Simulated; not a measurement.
This guess for Zn3SO2 is about to be relaxed.

```
Zn S O
1.0
     3.43143    0.00000    0.00000
    -1.71571    2.97170    0.00000
     0.00000    0.00000    8.40525
Zn S O
3 1 2
Cartesian
  0.0000 1.9811 1.4009
  0.0000 0.0000 4.2026
  1.7157 0.9906 7.0044
  0.0000 0.0000 0.0000
  1.7157 0.9906 2.8017
  0.0000 1.9811 5.6035
```

The calculation used DFT PBE, scalar-relativistic, plane waves, PAW. Cutoff 420 eV, Gaussian smearing, Γ-centred meshes. Cell and atoms relax first on a coarse mesh and then on a finer one. In between, the cell is made exact in the group found at 0.06 Å. In metals the finer mesh still leaves noise of several meV/atom or more. The steps can't lower the symmetry of their start. No spin polarisation in the relaxation; trial moments died out in a coarse test.

A guess keeps its type if space group and coordination stay and the shape of the cell changes little (axis ratios within about 15 %, angles within 6°); the volume may change.

Problem. Does it keep its structure type, or change into something else?

Solution. It keeps its type. The symmetry stays P-3m1 (No. 164). The volume per atom shrinks by 14.7 %, from 14.3 to 12.2 Å³. The shortest distance goes from 2.43 Å (Zn–O and Zn–S) to 2.23 Å (Zn–O). The ratio c/a of the conventional cell changes by a factor of 0.99. Counting neighbours within 15 % of an atom's shortest distance, the start has O 6, S 6, Zn 6 and the end O 6, S 6, Zn 6.

Formation energies are uncorrected and refer to the elements' standard structures at the same level (O₂ as a molecule).

Problem. At what energy does it end?

Solution. −0.89 eV/atom.

The last run used a 12×12×6 mesh (in the run's order of axes) for its 6-atom cell and Gaussian smearing of 0.10 eV. The reference form of S is held partly by dispersion forces, which this level lacks. Symmetry constrained the relaxation, so the result can be a saddle point. Another cell of Zn3SO2 relaxed alike, in P3m1, lies 214 meV/atom lower, so this cell isn't the stable form at this level.

Wall-clock times with 6 atoms in the input, where recorded: PBE single point (2 runs), 2.7 to 9 s each; PBE cell relaxation (3 runs), 17 s to 1.9 min each. They ran on one thread of Arm Neoverse V2. Launch command: `dft run input.yaml --threads 1 --pin off --max-ram 2560MiB --backend cpu --events-out ev --progress --plain --runs-dir out`. Each time covers all that its run computed. The hosts were shared, and the program was a development build.
